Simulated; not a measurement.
BaRhO$_{3}$: single run

Input:

```yaml
crystal:
  lattice:
    - [4.10194, 0.0, 0.0]
    - [0.0, 4.10194, 0.0]
    - [0.0, 0.0, 4.10194]
  atoms:
    - { symbol: Ba, position: [0.5, 0.5, 0.5] }
    - { symbol: Rh, position: [0.0, 0.0, 0.0] }
    - { symbol: O, position: [0.0, 0.5, 0.0] }
    - { symbol: O, position: [0.5, 0.0, 0.0] }
    - { symbol: O, position: [0.0, 0.0, 0.5] }
  symmetry: { tolerance: 0.0003 }
kpoints:
  mp_grid: { grid: [5, 5, 5], shift: [0, 0, 0] }
magnetization:
  spin_polarized: false
scf:
  occupations: { method: fermi_dirac }
  max_iter: 60
hamiltonian:
  pseudopotentials: { kind: paw }
  xc: r2scan
  hubbard: { sites: [{ species: Rh, l: d, u_eff: 40.0 }] }
basis:
  ecutwfc: 500
output:
  forces: true
  stress: true
  eigenvalues: true
```

The command:

```bash
dft run input.yaml --threads 1 --pin off --max-ram 2560MiB --backend cpu --events-out ev --progress --plain --runs-dir out
```

Origin of the cell: a known structure type with other elements, at an estimated volume, so it need not be a known compound.

The smearing width isn't typed, so it takes its default of 0.1 eV.

Output (shortened):

```
Ba: projections on atomic orbitals take those of the free atom [Kr 4d10] 5s2 5p6 6s2, of charge +0.00 (hamiltonian.pseudopotentials.projection_atoms); the dataset's partial waves leave at mos […]
Rh: projections on atomic orbitals take those of the free atom [Ar 3d10] 4s2 4p6 4d8 5s1, of charge +0.00 (hamiltonian.pseudopotentials.projection_atoms); the dataset's partial waves leave at […]
O: projections on atomic orbitals take those of the free atom [He] 2s2 2p4, of charge +0.00 (hamiltonian.pseudopotentials.projection_atoms); the dataset's partial waves leave at most 1.9e-8 o […]
Pseudopotentials: kind: paw
Pseudopotential: Ba, paw, valence charge 10, recommended cutoff 500 eV (meta_gga), Ba.paw
Pseudopotential: Rh, paw, valence charge 17, recommended cutoff 500 eV (meta_gga), Rh.paw
Pseudopotential: O, paw, valence charge 6, recommended cutoff 500 eV (meta_gga), O.paw
Functional definition: r2SCAN
  exchange = r2scan_x(k0 = k0, k1 = k1, a1 = a1)
  correlation = r2scan_c
Crystal: 5 atoms, lattice volume = 69.019 Å³
[… 14 lines left out …]
Initial density: superposition of atomic densities (chi_scale 0.1, normalization cell, long waves kept (reshape's long-wave potential 0.00 eV rms))
Functional: x = r2scan, c = r2scan; τ floored in thin density (d = 2e-4 eV/Å³)
SCF iter   1: F=—  HF=-14060.312862 eV  Δρ=1.65e-1  dr2=2.00e1  dr2_τ=9.31e-1
SCF iter   2: F=—  HF=-14058.461286 eV  Δρ=5.65e-2  dr2=1.99e0  dr2_τ=3.17e-1  defer=1
SCF iter   3: F=—  HF=-14059.218166 eV  Δρ=3.64e-2  dr2=3.45e-1  dr2_τ=4.16e-2  defer=1
SCF iter   4: F=—  HF=-14060.513017 eV  Δρ=4.72e-2  dr2=1.42e0  dr2_τ=9.17e-2  defer=1  recentre
[… 30 lines left out …]
SCF iter  35: F=—  HF=-14070.929509 eV  Δρ=5.76e-5  dr2=1.61e-6  dr2_τ=1.69e-7
SCF iter  36: F=—  HF=-14070.929508 eV  Δρ=9.76e-6  dr2=4.28e-8  dr2_τ=4.99e-9
SCF iter  37: F=-14070.929508 eV  HF=-14070.929508 eV  Δρ=6.04e-7  dr2=2.04e-10  dr2_τ=1.56e-11
SCF iter  38: F=-14070.929508 eV  HF=-14070.929508 eV  Δρ=6.03e-7  dr2=2.03e-10  dr2_τ=1.55e-11
SCF 1 converged in 38 iterations: F = -14070.929508 eV  dr2 = 2.03e-10
SCF converged after 38 iterations
Free energy (F): -14070.929508 eV
Harris-Foulkes:  -14070.929508 eV  (|F-HF|=8.00e-11)
Internal energy: -14070.781552 eV  (E = F + TS)
E sigma→0 (E₀):  -14070.855530 eV
Entropy (-TS):   -0.147956 eV (-29.591 meV/atom)
[… 22 lines left out …]
  atom   2  Rh     0.000000    -0.000000    -0.000000
  atom   3  O      0.000000    -0.000000     0.000000
  atom   4  O      0.000000     0.000000    -0.000000
  atom   5  O      0.000000    -0.000000     0.000000
  max |Σ_I F_I| component: 0.0 eV/Å
--- Stress (GPa, compression-positive) ---
       19.309418      -0.000000      -0.000000
       -0.000000      19.309418       0.000000
        0.000000       0.000000      19.309418
  P = ⅓ Tr σ = 19.3094 GPa (193.094 kbar)
Occupation matrices written to <dir>
```

Question: What went wrong?

Answer: It holds an enormous U: `hamiltonian.hubbard` typed as { sites: [{ species: Rh, l: d, u_eff: 40.0 }] }. The run converged. Its numbers aren't properties of the system.

It ran for 29 s of wall time on 1 CPU thread(s) of a shared host, from the program's own first density.
